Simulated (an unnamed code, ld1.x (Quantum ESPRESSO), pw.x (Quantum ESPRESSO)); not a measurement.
## silicon: does the TM potential hold in the solid?

silicon (Si), norm-conserving Troullier–Martins (Kleinman–Bylander form), made with ld1.x (Quantum ESPRESSO) 7.5 (LDA (PW92), scalar-relativistic). Core [Ne], reference 3s2 3p2. Waves: 3p (bound): rc 2.40 bohr; 3d channel at -0.1 Ry: rc 2.55 bohr; 3s (bound): rc 1.55 bohr. Local part: the s channel. Core correction: Bessel-smoothed model core inside 1.55 bohr.

Atomic tests: cutoffs needed: 15 Ry and 40 Ry (the cutoffs (Ry, on a coarse ladder) from which the occupation-weighted sum of valence levels, in a spherical-Bessel basis at the reference potential, stays within 10 and 1 mRy of its value at 400 Ry); ghost test: no extra level below or beside the all-electron valence levels (p, d, s, f tested) (spherical-Bessel basis up to 400 Ry, 20 bohr box); largest excitation error: +64 meV (all-electron minus pseudo) for 3s1 3p0, out of 7 test configurations.

Crystal test: bcc Si in pw.x 7.5, no spin, 15³ k-points, Fermi–Dirac smearing 0.01 Ry, cutoffs 50/200 Ry. The reference is all-electron LAPW (unnamed code) with the same functional, mesh and smearing; V0 and B0 come from Birch–Murnaghan fits to the pressures at five volumes. Errors are pseudo minus all-electron; Δ is the rms difference of the E(V) curves that follow from these fits, minima aligned, over ±6 % about the mean V0. Mesh and smearing are coarse, so the numbers serve the comparison and aren't converged zero-temperature values; the lattice is a test structure that the element need not adopt.

```tsv
V (Å³/atom)	P all-electron (GPa)	P pseudo (GPa)
13.383	6.06	5.41
13.735	2.95	2.37
14.087	0.22	-0.30
14.439	-2.17	-2.65
14.791	-4.26	-4.70
```

All-electron: a0 = 3.045 Å (V0 = 14.12 Å³/atom), B0 = 101.1 GPa.

Pseudopotential: mean pressure error (GPa): -0.54; a0 (Å): 3.040; a0 error (%): -0.17; B0 error (%): +0.2; Δ (meV/atom): 1.6.

Q: At the middle volume, how do free energy and pressure move when the wave cutoff is lowered (ecutrho kept at four times it)?

A:

| cutoff (Ry) | shift of F (meV/atom) | shift of P (GPa) |
| --- | --- | --- |
| 22 | +77.1 | -0.77 |
| 30 | +32.4 | -1.31 |
| 40 | +2.3 | -0.28 |

The run at the middle volume (120 k-points, 6 iterations) took about 6.6 s on one core of a shared host (Neoverse-V1, 64 threads, 503 GiB, load 14).
